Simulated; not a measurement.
**Is this BeH₂ structure stable?**

It was reached by relaxing an invented guess, and it needn't be the stable form of this composition.

The calculation used an electronic-structure code, DFT PBE, scalar-relativistic, plane waves, PAW. Settings of the last relaxation (12-atom cell): 420 eV, 6×6×6 k points, Gaussian smearing of 0.02 eV, no spin polarisation.

```
CELL_PARAMETERS angstrom
3.34199 -3.60452 0.00000
3.34199 3.60452 0.00000
0.00000 0.00000 4.04780
ATOMIC_POSITIONS crystal
Be 0.85307 0.53512 0.63413
Be 0.14693 0.46488 0.13413
Be 0.53512 0.85307 0.36587
Be 0.46488 0.14693 0.86587
H 0.97791 0.36509 0.40308
H 0.02209 0.63491 0.90308
H 0.79455 0.79455 0.50000
H 0.60974 0.39026 0.75000
H 0.39026 0.60974 0.25000
H 0.20545 0.20545 0.00000
H 0.63491 0.02209 0.09692
H 0.36509 0.97791 0.59692
```

Energies over the elements count from the elements' standard structures at the same level (H₂ as a molecule), with no fitted energy shifts.

Question: These tests were run: energy against the elements; random kick, then relaxation without symmetry; phonons on a 2×2×2 q mesh. What do they show?

Answer:

```tsv
test	result
energy against the elements	−0.035 eV/atom
random kick, then relaxation without symmetry	returns
phonons on a 2×2×2 q mesh	no imaginary mode on the mesh
```

It fails none of these tests. Other phases of the system weren't compared here, so this isn't yet thermodynamic stability.

With hydrogen, zero-point motion can shift formation energies by some tens of meV/atom. The kick test ran on a coarse mesh. The run for the phonons used a 6×6×6 k mesh.

Wall-clock times, where recorded: PBE single point (12 atoms), 3.6 s; PBE cell relaxation (2 runs, 12 atoms), 28 to 63 s each; PBE phonon run, 17 min. They ran on one thread of Arm Neoverse V1. Launch command: `dft run input.yaml --threads 1 --pin off --max-ram 2560MiB --backend cpu --events-out ev --progress --plain --runs-dir out`. This isn't a like-for-like benchmark. The hosts were shared with other jobs. The program was a development build.
